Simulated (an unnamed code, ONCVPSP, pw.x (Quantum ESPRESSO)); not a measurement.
# From atom to crystal: ONCV potential for protactinium (Pa)

protactinium, optimised norm-conserving Vanderbilt (ONCV), made with ONCVPSP 4.0.1.1 (patched build) (PBE, scalar-relativistic). Core [Xe] 4f14 5d10, reference 5f2 6s2 6p6 6d1 7s2. Waves: 6s+7s: rc 3.24 bohr, ncon 4, nbas 7, qcut 4.9 1/bohr, 2 projectors; 6p: rc 3.18 bohr, ncon 4, nbas 7, qcut 4.5 1/bohr, 2 projectors, debl 2.1 Ha; 6d: rc 3.46 bohr, ncon 4, nbas 9, qcut 3 1/bohr, 1 projector; 5f: rc 2.42 bohr, ncon 4, nbas 8, qcut 8.4 1/bohr, 2 projectors, debl 2 Ha. Local part: polynomial inside 2.20 bohr (lpopt 5, dvloc0 0 Ha). Core correction: Teter function, fcfact 3.75, rcfact 1.45.

Atomic tests: cutoffs needed: 24 Ha and 27 Ha (the cutoffs (Ha) at which the residual kinetic energy of the hardest occupied pseudo-wave falls to 1 and 0.1 mHa per electron); ghost test: no bound ghost flagged; no localised positive-energy state flagged; configuration tests: 1 of 4 tests not solved or not reliable.

Crystal test: fcc Pa in pw.x 7.5, no spin, 12³ k-points, Fermi–Dirac smearing 0.01 Ry, cutoffs 65/260 Ry. The reference is all-electron LAPW (unnamed code) with the same functional, mesh and smearing; V0 and B0 come from Birch–Murnaghan fits to the pressures at five volumes. Errors are pseudo minus all-electron; Δ is the rms difference of the E(V) curves that follow from these fits, minima aligned, over ±6 % about the mean V0. Mesh and smearing are coarse, so the numbers serve the comparison and aren't converged zero-temperature values; the lattice is a test structure that the element need not adopt.

All-electron: a0 = 4.665 Å (V0 = 25.38 Å³/atom), B0 = 92.7 GPa.

**Question.** How far does the potential miss the all-electron equation of state?

**Answer.** mean pressure error (GPa): +0.34; a0 (Å): 4.671; a0 error (%): +0.13; B0 error (%): -0.9; Δ (meV/atom): 1.9. The largest radius (3.46 bohr) exceeds half the bond length (3.11 bohr), so the spheres overlap, which is one possible source of error among others. Atomic configuration tests: 1 of 4 tests not solved or not reliable.

| V (Å³/atom) | P all-electron (GPa) | P pseudo (GPa) |
| --- | --- | --- |
| 23.947 | 6.09 | 6.43 |
| 24.577 | 3.20 | 3.56 |
| 25.207 | 0.66 | 1.02 |
| 25.837 | -1.58 | -1.24 |
| 26.467 | -3.55 | -3.24 |

**Question.** At the middle volume, how do free energy and pressure move when the wave cutoff is lowered (ecutrho kept at four times it)?

**Answer.**

| cutoff (Ry) | shift of F (meV/atom) | shift of P (GPa) |
| --- | --- | --- |
| 29 | +1949.0 | -22.89 |
| 39 | +328.0 | -12.46 |
| 52 | +6.4 | -0.55 |

The run at the middle volume (72 k-points, 10 iterations) took about 28 s on one core of a shared host (Neoverse-N1, 64 threads, 124 GiB, load 58).
